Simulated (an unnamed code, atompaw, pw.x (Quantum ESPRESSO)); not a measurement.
**Equation-of-state test of one PAW (atompaw) potential (Ru (Z = 44))**

| Property | Result |
| --- | --- |
| Element | ruthenium |
| Generator | atompaw 4.2.0.5 |
| Type | PAW |
| Functional | LDA (PW92) |
| Relativity | scalar-relativistic |
| Frozen core | [Ar] 3d10 |
| Valence charge | 16 |
| Reference configuration | 4s2 4p6 4d7 5s1 5p0 |
| Partial waves | 4s (bound): rc 1.50 bohr; 5s (bound): rc 1.80 bohr; 4p (bound): rc 1.75 bohr; 5p (bound, empty): rc 2.05 bohr; 4d (bound): rc 1.80 bohr; 4d channel at 2.3 Ry: rc 1.80 bohr |
| Local potential | bessel scheme, radius 1.65 bohr |
| Core correction | smooth core density matched at 1.15 bohr |
| Augmentation charge | besselshape compensation charge, radius 1.55 bohr; PAW radius 2.05 bohr; waves and projectors: custom rrkj gramschmidtortho |

Atomic tests: cutoffs needed: 35 Ry and 60 Ry (the cutoffs (Ry, on a coarse ladder) from which the occupation-weighted sum of valence levels, in a spherical-Bessel basis at the reference potential, stays within 10 and 1 mRy of its value at 400 Ry); ghost test: no extra level below or beside the all-electron valence levels (s, p, d, f tested) (spherical-Bessel basis up to 400 Ry, 20 bohr box); lowest eigenvalue of the overlap operator: 0.09 (p channel).

Crystal test: bcc Ru in pw.x 7.5, no spin, 15³ k-points, Fermi–Dirac smearing 0.01 Ry, cutoffs 75/750 Ry. The lattice is a test structure that the element need not adopt, and mesh and smearing are coarse.

pw.x input:

```
&control
  calculation='scf', prefix='x', pseudo_dir='./', outdir='./tmp', tstress=.true., disk_io='none'
/
&system
  ibrav=0, nat=1, ntyp=1, ecutwfc=75, ecutrho=750, nbnd=16,
  occupations='smearing', smearing='fd', degauss=0.01
/
&electrons
  conv_thr=1e-09, mixing_beta=0.4, electron_maxstep=70
/
ATOMIC_SPECIES
Ru 1.0 Ru.UPF
CELL_PARAMETERS angstrom
  -1.50081437 1.50081437 1.50081437
  1.50081437 -1.50081437 1.50081437
  1.50081437 1.50081437 -1.50081437
ATOMIC_POSITIONS crystal
Ru 0.0000 0.0000 0.0000
K_POINTS automatic
15 15 15 0 0 0
```

```bash
pw.x < Ru.scf.in > Ru.scf.out
```

Q: How does the run end?

A: It converges; the pressure is 2.88 GPa against 0.29 GPa from all-electron LAPW.  The log shows:

```
     unit-cell volume          =      91.2510 (a.u.)^3
     number of electrons       =        16.00
     number of Kohn-Sham states=           16
     kinetic-energy cutoff     =      75.0000  Ry
     charge density cutoff     =     750.0000  Ry
     scf convergence threshold =      1.0E-09
     Exchange-correlation= SLA PW NOGX NOGC
     number of k points=   120  Fermi-Dirac smearing, width (Ry)=  0.0100
     iteration #  1     ecut=    75.00 Ry     beta= 0.40
     total energy              =    -422.64695807 Ry
     estimated scf accuracy    <       0.20681944 Ry
     iteration #  2     ecut=    75.00 Ry     beta= 0.40
     total energy              =    -422.67005653 Ry
     estimated scf accuracy    <       0.01145353 Ry
     iteration #  3     ecut=    75.00 Ry     beta= 0.40
     total energy              =    -422.67228302 Ry
     estimated scf accuracy    <       0.00055306 Ry
     iteration #  4     ecut=    75.00 Ry     beta= 0.40
     total energy              =    -422.67304746 Ry
     estimated scf accuracy    <       0.00021239 Ry
     [... 2 iterations left out ...]
     iteration #  7     ecut=    75.00 Ry     beta= 0.40
     total energy              =    -422.67326961 Ry
     estimated scf accuracy    <       0.00000074 Ry
     iteration #  8     ecut=    75.00 Ry     beta= 0.40
     total energy              =    -422.67326971 Ry
     estimated scf accuracy    <       0.00000004 Ry
     iteration #  9     ecut=    75.00 Ry     beta= 0.40
     total energy              =    -422.67326982 Ry
     estimated scf accuracy    <       0.00000004 Ry
     iteration # 10     ecut=    75.00 Ry     beta= 0.40
     the Fermi energy is    23.3598 ev
!    total energy              =    -422.67326984 Ry
     estimated scf accuracy    <          4.2E-10 Ry
     smearing contrib. (-TS)   =      -0.00807753 Ry
     convergence has been achieved in  10 iterations
          total   stress  (Ry/bohr**3)                   (kbar)     P=       28.81
     Message from routine punch:
     Nothing written, as per user request (disk_io='none')
```

Cost: one of the runs behind this, made with atompaw, needed 2.7 s of wall time on one thread (processor not recorded). The command was `atompaw < Ru.input > Ru.log`.
